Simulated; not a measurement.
# AlB2-type CaSi2

The computed numbers are results of PBE, scalar-relativistic (no spin polarisation) in a plane-wave PAW code at 420 eV, 10×10×8 k-mesh, Gaussian smearing of 0.05 eV; PAW files: the program's generated set soft_2.

```
Ca Si
1.0
     4.09165    0.00000    0.00000
    -2.04582    3.54347    0.00000
     0.00000    0.00000    4.24495
Ca Si
1 2
Cartesian
  0.0000 0.0000 0.0000
  0.0000 2.3623 2.1225
  2.0458 1.1812 2.1225
```

This is a trial structure; measured cells of the compound in the Crystallography Open Database are in space group P-3m1.

The run above is the reference. The same cell was run again with other input settings; several of them aren't fit for production, so the rows show the settings' effect and aren't properties of the material.

| keys changed | outcome | ΔE (meV/atom) | P (GPa) | gap on the mesh (eV) | cell moment (μB) | largest force component (eV/Å) | SCF iterations | rough core-seconds | new warnings |
| --- | --- | --- | --- | --- | --- | --- | --- | --- | --- |
| none (reference) | converged | 0.0 | 0.0 | metal | – | 0.000 | – | – | – |
| scf.occupations.method: "gaussian" → "cold"; scf.occupations.width: 0.05 → 0.15 | converged | 0.5 | -0.1 | metal | – | 0.000 | 5 | 2.4 | – |
| scf.occupations.method: "gaussian" → "methfessel_paxton"; scf.occupations.width: 0.05 → 0.15; scf.eigensolver.kind: "davidson" | converged | 0.2 | 0.0 | metal | – | 0.000 | 6 | 4 | – |
| scf.n_extra_bands: 4; hamiltonian.xc: "pbe" → "revpbe" | converged | – | 1.4 | metal | – | 0.000 | 6 | 2.7 | – |
| scf.n_extra_bands: 8 | converged | 0.0 | 0.0 | metal | – | 0.000 | 7 | 3 | – |
| scf.lower_state_search: "standard"; scf.occupations.width: 0.05 → 0.01 | converged | 0.0 | 0.0 | metal | – | 0.000 | 6 | 2.8 | – |

These changes also left energy (to 0.1 meV/atom), pressure, gap, moment and forces as in the reference: scf.mixing.algorithm: "anderson"; scf.mixing.beta: 0.2 | scf.initial_density.chi_scale: 0.1.

ΔE is the energy with the smearing extrapolated to zero. It is left out where the change alters the Hamiltonian or the spin treatment. The varied runs start from atomic densities (corrected by the program's trained start where that serves), with the default search for lower states unless a row changes it.

Task: What happens with these changes: scf.occupations.method: "gaussian" → "cold"; scf.occupations.width: 0.05 → 0.2; kpoints.mp_grid.grid: [10, 10, 8] → [15, 15, 12]?

Result: outcome converged, ΔE (meV/atom) 1.9, P (GPa) 0.1, gap on the mesh (eV) metal, largest force component (eV/Å) 0.000, SCF iterations 5, rough core-seconds 9.

Changing scf.initial_density.chi_scale only steers the path to self-consistency, so the energy stays within 0.5 meV/atom.

Hardware used for the timed runs behind this: 2 threads of Arm Neoverse V2. The hosts were shared with other jobs. The program was a development build.
